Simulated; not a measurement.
## What strain does to MgSe (wurtzite)

MgSe (wurtzite), relaxed with r2SCAN in a PAW code. The symmetry is P6_3mc (No. 186, hexagonal); conventional cell a = 4.223 Å, c = 6.812 Å, 26.30 Å³ an atom. Around Mg lie 4 Se at 2.57–2.58 Å; around Se lie 4 Mg at 2.57–2.58 Å.

The axes x, y and z are those of this cell:
```xyz
4
Lattice="4.2228 0.0000 0.0000 -2.1114 3.6571 0.0000 0.0000 0.0000 6.8122" Properties=species:S:1:pos:R:3 pbc="T T T"
Mg    0.0000    2.4380   -0.0130
Mg    2.1114    1.2190    3.3931
Se    0.0000    2.4380    2.5676
Se    2.1114    1.2190    5.9737
```

Unstrained: The PBE gap is direct at Γ: 2.660 eV. With r2SCAN the gap is 3.352 eV and direct, at Γ. HSE06 gives a direct gap of 3.635 eV at Γ. Meshes: PBE 12×12×4, r2SCAN 12×12×4, HSE06 6×6×4. Strains are changes of length per length. After each strain the atoms were relaxed again with r2SCAN within the symmetry that the strain leaves, so tilts or polar shifts that break it weren't tested; points keep the names that they have in the unstrained zone. Values at 0 K without nuclear motion; spin polarisation is off, and the phase may be a hypothetical one.

Changes of the least gap in eV (an overlap counts as a negative gap):
```csv
strain,volume change (%),space group,PBE,r2SCAN,HSE06,"energy rise, r2SCAN (meV/atom)"
isotropic -5.0 % on every length,-14.3,P6_3mc,+0.709,+0.762,+0.765,106.8
"epitaxial +5.0 % in the xy plane, free normal strain -5.09 %",+4.6,P6_3mc,-0.566,-0.594,-0.606,31.2
isotropic -4.0 % on every length,-11.5,P6_3mc,+0.558,+0.600,+0.604,66.2
uniaxial -5.0 % along z,-5.0,P6_3mc,-0.001,+0.008,+0.005,15.5
```

Isotropic -5.0 % on every length. HSE06: the gap goes from 3.635 to 4.400 eV (+0.765 eV). Stress change with r2SCAN, compression positive: xx +10.52, yy +10.52, zz +10.14 GPa. For HSE06, dE_g/d ln V = -5.0 eV over this step.

Epitaxial +5.0 % in the xy plane, free normal strain -5.09 %. HSE06: the gap goes from 3.635 to 3.029 eV (-0.606 eV). Stress change with r2SCAN, compression positive: xx -3.55, yy -3.55, zz -0.02 GPa.

Isotropic -4.0 % on every length. HSE06: the gap goes from 3.635 to 4.239 eV (+0.604 eV). Stress change with r2SCAN, compression positive: xx +7.84, yy +7.84, zz +7.61 GPa. For HSE06, dE_g/d ln V = -4.9 eV over this step.

Uniaxial -5.0 % along z, other directions held. HSE06: the gap goes from 3.635 to 3.640 eV (+0.005 eV). Stress change with r2SCAN, compression positive: xx +2.09, yy +2.09, zz +3.72 GPa.

Spin-orbit coupling is left out.

The meshes of the hybrids are coarse, so their gaps aren't converged to the digits shown.

Wall times with 4 atoms in the input: PBE single point (5 runs), 4.8 to 6.7 s each; r2SCAN single point (5 runs), 8.7 to 14 s each; HSE06 single point (5 runs), 2 to 2.5 min each. They ran on 4 threads of Intel Xeon at 2.7 GHz. Launch command: `dft run input.yaml --threads 4 --pin off --max-ram 4608MiB --backend cpu --events-out ev --progress --plain --runs-dir out`. This isn't a like-for-like benchmark. The hosts were shared, and the program was a development build.
